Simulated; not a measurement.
Theory: DFT PBE, scalar-relativistic, plane waves, PAW. Several structures of TeO from a search were relaxed, and the powder pattern of one of them was computed from 10° to 70° in 2θ (λ = 1.5406 Å).

Cu Kα1 powder pattern (kinematic, no thermal factors).
```json
{"2θ (°)": "21.87", "relative intensity": "63"}
{"2θ (°)": "26.28", "relative intensity": "45"}
{"2θ (°)": "29.01", "relative intensity": "86"}
{"2θ (°)": "30.39", "relative intensity": "100"}
{"2θ (°)": "33.77", "relative intensity": "33"}
{"2θ (°)": "36.63", "relative intensity": "34"}
{"2θ (°)": "42.51", "relative intensity": "79"}
{"2θ (°)": "44.05", "relative intensity": "20"}
{"2θ (°)": "44.59", "relative intensity": "4"}
{"2θ (°)": "46.58", "relative intensity": "33"}
{"2θ (°)": "47.10", "relative intensity": "35"}
{"2θ (°)": "49.78", "relative intensity": "8"}
{"2θ (°)": "53.62", "relative intensity": "21"}
{"2θ (°)": "54.08", "relative intensity": "4"}
{"2θ (°)": "54.53", "relative intensity": "7"}
{"2θ (°)": "58.50", "relative intensity": "11"}
{"2θ (°)": "60.13", "relative intensity": "10"}
{"2θ (°)": "63.23", "relative intensity": "7"}
{"2θ (°)": "64.13", "relative intensity": "13"}
{"2θ (°)": "64.55", "relative intensity": "13"}
{"2θ (°)": "64.78", "relative intensity": "7"}
{"2θ (°)": "65.22", "relative intensity": "7"}
{"2θ (°)": "66.46", "relative intensity": "27"}
{"2θ (°)": "66.61", "relative intensity": "15"}
{"2θ (°)": "68.86", "relative intensity": "19"}
```

Problem. Which structure gives it?
A.

```
Te O
1.0
     1.57638   -4.06069    0.00000
     1.57638    4.06069    0.00000
     0.00000    0.00000    6.15029
Te O
2 2
Direct
  0.04804 0.95196 0.25000
  0.95196 0.04804 0.75000
  0.28110 0.71890 0.25000
  0.71890 0.28110 0.75000
```

B.

```
Te O
1.0
     8.12487    0.00000    0.00000
     0.00000    4.13100    0.00000
     0.00000    0.00000    4.71721
Te O
4 4
Direct
  0.92055 0.75000 0.81389
  0.57945 0.25000 0.31389
  0.07945 0.25000 0.18611
  0.42055 0.75000 0.68611
  0.70743 0.75000 0.98688
  0.79257 0.25000 0.48688
  0.29257 0.25000 0.01312
  0.20743 0.75000 0.51312
```

C.

```
Te O
1.0
     3.18894    0.00000    0.00000
     0.00000    3.18894    0.00000
     0.00000    0.00000    4.06434
Te O
1 1
Direct
  0.00000 0.00000 0.00000
  0.00000 0.00000 0.50000
```

Solution. A. Its strongest line, at 2θ = 30.39°, has d = λ/(2 sin θ) = 2.939 Å and is the (1 1 0) reflection of the conventional Cmcm cell with a = 3.153 Å, b = 8.121 Å, c = 6.150 Å. The others have their strongest lines at 28.0° (P4/mmm); 28.7° (Pnma). In energy it lies 96 meV/atom above the lowest of those shown.

These are computed cells and needn't be stable.

Timing: 3 of the runs behind this (PBE cell relaxation; inputs of 2 to 8 atoms) took 3.1 to 12 min of wall time each, on one thread of Arm Neoverse N1. Launch command: `dft run input.yaml --threads 1 --pin off --max-ram 2560MiB --backend cpu --events-out ev --progress --plain --runs-dir out`. The hosts were shared, so the times are rough. The program was a development build.
